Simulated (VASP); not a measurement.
# GaAs: relaxation of the cell

GaAs, F-43m (no. 216), 2 atoms in the cell. AM05; PAW potentials As_GW, Ga_d_GW (PBE set).

What the run is for: choice of potentials; Relaxation passes: 2.

## Input

INCAR.step1:
```
GGA      = AM             # functional
ISMEAR   = 0              # smearing method
SIGMA    = 0.03           # smearing width, eV
LWAVE    = F              # write WAVECAR
LCHARG   = F              # write CHGCAR
NSW      = 60             # ionic steps
PREC     = Accurate       # precision mode
LASPH    = T              # aspherical terms in the spheres
LREAL    = F              # projectors in reciprocal space
ALGO     = Normal         # electronic algorithm
EDIFF    = 1E-7           # SCF threshold, eV
NELM     = 120            # most SCF steps
GGA_COMPAT= F            
IBRION   = 2              # ionic algorithm
ISIF     = 3              # what is computed and relaxed
EDIFFG   = -0.005         # ionic threshold
NELMIN   = 4            
ENCUT    = 610            # plane-wave cutoff, eV
EFERMI   = MIDGAP        
```

INCAR.step3, as INCAR.step1 but for:
```
- NSW = 60
- IBRION = 2
- ISIF = 3
- EDIFFG = -0.005
- NELMIN = 4
+ ISIF = 2
```

KPOINTS:
```
k-points
0
Gamma
  7 7 7
```

POSCAR.step1:
```
GaAs
1.0
    0.0000000000      2.8268500000      2.8268500000
    2.8268500000      0.0000000000      2.8268500000
    2.8268500000      2.8268500000      0.0000000000
As Ga
1 1
Direct
    0.7500000000      0.7500000000      0.7500000000
    0.0000000000      0.0000000000      0.0000000000
```

Commands (each step's output is kept before the next begins):
```
cat potpaw_PBE.64/As_GW/POTCAR potpaw_PBE.64/Ga_d_GW/POTCAR > POTCAR
cp INCAR.step1 INCAR
cp POSCAR.step1 POSCAR
mpirun -np 1 vasp_std > vasp.out
cp CONTCAR POSCAR
mpirun -np 1 vasp_std > vasp.out
cp CONTCAR POSCAR
cp INCAR.step3 INCAR
mpirun -np 1 vasp_std > vasp.out
```

## Result

- Volume (A^3): 45.346
- Pressure left (GPa): -0.01
- Ionic steps: 5
- SCF steps in all: 56

Ionic steps, the passes one after another, each with its plane waves set up anew:

| Step | Energy (eV) | Volume (A^3/atom) | Pressure (GPa) | SCF steps |
|---|---|---|---|---|
| 1 | -8.59021 | 22.5896 | 0.25 | 13 |
| 2 | -8.59030 | 22.7048 | -0.23 | 6 |
| 3 | -8.59033 | 22.6658 | 0.05 | 6 |
| 4 | -8.59033 | 22.6730 | -0.02 | 5 |
| 5 | -8.59068 | 22.6730 | -0.01 | 13 |

The volume after each pass is 22.6730, 22.6730 A^3/atom.

VASP 6.6.1 took 40 s on 1 core (Intel Xeon 6975P-C (Granite Rapids)), a shared host.
